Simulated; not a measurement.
A set of 12 reactions (atomization), with CCSD(T)/CBS values in kJ/mol:

| reaction | ΔE |
| --- | --- |
| `O=C=[N][In]([F])[F]` → C• + 2 F• + In• + N• + O• | 2474.0 |
| `C=C(C)C(F)Cl` → 4 C• + Cl• + F• + 6 H• | 4788.2 |
| `C[SiH](O)[O][GeH2][OH]` → C• + Ge• + 8 H• + 3 O• + Si• | 5190.2 |
| `CCC=O` → 3 C• + 6 H• + O• | 4059.3 |
| `OCC[AsH2]` → As• + 2 C• + 7 H• + O• | 3806.3 |
| `[O][Al]([F])[Cl]`• → Al• + Cl• + F• + O• | 1424.2 |
| `NC1=C(O)[SiH2]N1` → 2 C• + 6 H• + 2 N• + O• + Si• | 4560.8 |
| `NCC1BN1` → B• + 2 C• + 7 H• + 2 N• | 4533.2 |
| `[SiH3][BH][GaH2]` → B• + Ga• + 6 H• + Si• | 2405.8 |
| `CC(=O)CC(=O)c1ccccc1` → 10 C• + 10 H• + 2 O• | 10397.1 |
| `COC(C)C` → 4 C• + 10 H• + O• | 5827.8 |
| `[GeH2][SeH]`• → Ge• + 3 H• + Se• | 1153.9 |

Calculated with an electronic-structure code (gas phase, PBE0-D4/def2-TZVP geometries, no zero-point term in ΔE). CCSD(T)/CBS adds triple-zeta CCSD(T) − MP2 to the extrapolated MP2 energy (def2 sets, frozen cores). This one scheme is used for every species, atoms too. DFT in def2-TZVPP. B3LYP here is the variant with VWN-RPA as its local correlation; programs differ in this. Open shells (•) are unrestricted, without spin–orbit coupling. Spin–orbit coupling would lower the free atoms: a little for Al, B, C, Cl, F, O, Si; clearly for Ga, Ge, Se; strongly for In. Elements past krypton have def2 core potentials. For As, Ga, Ge, In, Se outer-core shells are correlated without core-valence functions, so the limit isn't a true one: a few kJ/mol of doubt a bond, and 10 to 20 or more in all where bonds break to atoms. Scalar relativity is left out up to krypton. One conformer a species, not always the lowest.

Q: Give the mean, mean absolute and largest difference (level minus CCSD(T)/CBS, kJ/mol) for: PBE-D4, B3LYP-D4, ωB97X-V, ωB97M-V, B2PLYP, PBE, r2SCAN, PBE0, B3LYP, MP2/def2-TZVPP, CCSD/def2-TZVPP, MP2/def2-QZVPP, MP2/CBS(def2), CCSD/CBS(def2). (Best estimate.)

A: the program gave:
```csv
level,mean,mean absolute,largest
PBE-D4,111.4,115.7,444.7
B3LYP-D4,-1.0,21.1,-62.0
ωB97X-V,14.4,17.4,39.6
ωB97M-V,11.3,21.1,62.8
B2PLYP,-41.8,41.8,-94.6
PBE,88.4,102.5,380.4
r2SCAN,13.3,19.9,99.0
PBE0,-1.3,42.4,137.3
B3LYP,-37.7,39.6,-115.6
MP2/def2-TZVPP,-24.3,47.8,-71.7
CCSD/def2-TZVPP,-181.7,181.7,-454.8
MP2/def2-QZVPP,41.1,56.1,209.9
MP2/CBS(def2),86.0,93.4,312.5
CCSD/CBS(def2),-71.4,71.4,-206.8
```

The largest T1 diagnostic in the set is 0.018, for Al• (customary mark 0.045).

CCSD(T)/CBS is a level of theory with its own doubt, and the functionals carry their triple-zeta basis error, so these figures describe this set and don't rank the functionals.

Wall times of runs on species here (4 to 22 atoms): PBE-D4/def2-TZVPP single point (12 runs), 1.1 to 4.7 s each on 2 to 4 threads, plus one NVIDIA H100 GPU for 2 of the runs; wB97X-V/def2-TZVPP single point (12 runs), 3.3 to 17 s each on 2 to 4 threads, plus one NVIDIA H100 GPU for 2 of the runs; CCSD(T)/def2-QZVPP single point, 21 s on one NVIDIA H100 GPU, with 2 threads; CCSD(T)/def2-TZVPP single point (12 runs), 6.5 s to 14 min each on 2 to 4 threads, plus one NVIDIA H100 GPU for 3 of the runs. They ran on various AMD EPYC and Arm Neoverse processors (where recorded). Some hosts and some GPUs were shared, and the program was a development build.
